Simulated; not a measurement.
A single-point calculation of SnSe (NiAs type) with a plane-wave code, at the level HSE06. The cell was relaxed beforehand with r2SCAN.

Input (YAML):
```yaml
crystal:
  lattice:
    - [4.1382210447, 0.0, 0.0]
    - [-2.0691105224, 3.5838045512, 0.0]
    - [0.0, 0.0, 7.4840920889]
  atoms:
    - { symbol: Sn, position: [0.0, 0.0, 0.0] }
    - { symbol: Sn, position: [0.0, 0.0, 0.5] }
    - { symbol: Se, position: [0.3333333333, 0.6666666667, 0.25] }
    - { symbol: Se, position: [0.6666666667, 0.3333333333, 0.75] }
kpoints:
  mp_grid: { grid: [6, 6, 2] }
hamiltonian:
  xc: hse06
scf:
  occupations: { method: fermi_dirac, width: 0.02 }
  n_extra_bands: 5
output:
  forces: true
  stress: true
  eigenvalues: true
```

Command: `dft run input.yaml --threads 2 --pin off --max-ram 2211MiB --backend cpu --events-out ev --progress --plain --runs-dir out`.

Main lines of the log:
```
Functional definition: HSE06
Crystal: 4 atoms, lattice volume = 110.993 Å³
Basis set: ecut = 420 eV, 2125 PW (Γ)
Bands: 35, of which v1, the nominal top of the filled ones, is band 30 counted from 1 (29 counted from 0)
Symmetry: 24 space group operations
Space group: P63/mmc (ITA 194)
k-points: 14 of 72
Exchange kernel: α = 0.2500, screened, ω = 0.2079 Å⁻¹, Wigner–Seitz truncation, v(0) = 1040.2455 eV·Å³, q-mesh 6×6×2
hybrid outer 1: dexx = +1.490e-2 eV, tail = 2.02e-4 eV
hybrid outer 2: dexx = +2.360e-6 eV, tail = 9.84e-8 eV, Δε = 2.29e-3 eV
hybrid outer 3: dexx = +2.680e-9 eV, tail = 2.33e-9 eV, Δε = 1.15e-4 eV, ΔF = 1.85e-17 eV/Å
Free energy (F): -22999.009565 eV
Internal energy: -22999.009222 eV  (E = F + TS)
E sigma→0 (E₀):  -22999.009394 eV
Entropy (-TS):   -0.000343 eV (-0.086 meV/atom)
Fermi energy:    8.966800 eV
--- Per-component energies (eV) ---
  E_band       = -1115.533355
  E_kinetic    = 602.888072
  E_local      = -6724.233761
  E_nonlocal   = -1260.583245
  E_hartree    = 3532.992513
  E_xc         = -769.672241
  E_vxc        = -311.883123
  E_exx        = -208.412908
  E_paw        = -12092.120936
  E_vpaw       = -70.879000
  E_ewald      = -6078.241264
  E_core_change = -1.624214
  E_smearing   = -0.000343
--- Stress (GPa, compression-positive) ---
        0.029180       0.000000       0.000000
        0.000000       0.029180       0.000000
        0.000000       0.000000      -0.583171
  P = ⅓ Tr σ = -0.1749 GPa (-1.749 kbar)
--- Band table (eV; the first three rows and the last of 14) ---
  k-point 0: bands = […, 5.5615, 6.3858, 6.3858, 6.7385, 6.7385, 9.0466, 10.0883, 12.0545, 12.0545, 12.0635, …]
  k-point 1: bands = […, 6.5684, 6.5684, 6.5684, 6.5684, 7.3266, 7.3266, 11.8062, 11.8062, 11.8911, 11.8911, …]
  k-point 2: bands = […, 5.1883, 5.6746, 5.8582, 6.7771, 6.9869, 8.2340, 10.1206, 11.4822, 11.5462, 12.4950, …]
  k-point 13: bands = […, 3.3444, 3.3444, 5.9841, 5.9841, 6.5420, 6.5420, 9.0578, 9.0578, 12.9448, 12.9448, …]
```

The rows of the band table are 0: (0, 0, 0) = Γ, 1: (0, 0, -1/2) = A, 2: (0, 1/6, 0), 13: (1/3, 1/3, -1/2) = H.

With HSE06 the bands overlap by 0.61 eV (counted from 1, band 30 peaks at K and band 31 bottoms out at M): no gap. (A hybrid can keep a metallic filling that it started from; no other start was tried.) With the atoms held, the mean pressure is -0.2 GPa (compression positive). The stress of a hybrid is loosely converged here.

Values at 0 K without nuclear motion; spin polarisation is off, and the phase may be a hypothetical one.

Spin-orbit coupling is left out, which matters wherever the heavy atoms make up the band edges.

Where bands overlap, v1 and c1 are numbered by the electron count and aren't everywhere filled or empty.

The meshes of the hybrids are coarse, so their gaps aren't converged to the digits shown.

Run times: 4 timed runs behind this (inputs of 4 atoms) needed 23 s to 2.8 min of wall time each, on 2 threads (processor not recorded). Of these: r2SCAN relaxation, 61 s; HSE06 single point, 2.1 min. The times give a sense of scale, and aren't a controlled comparison. The program was a development build.
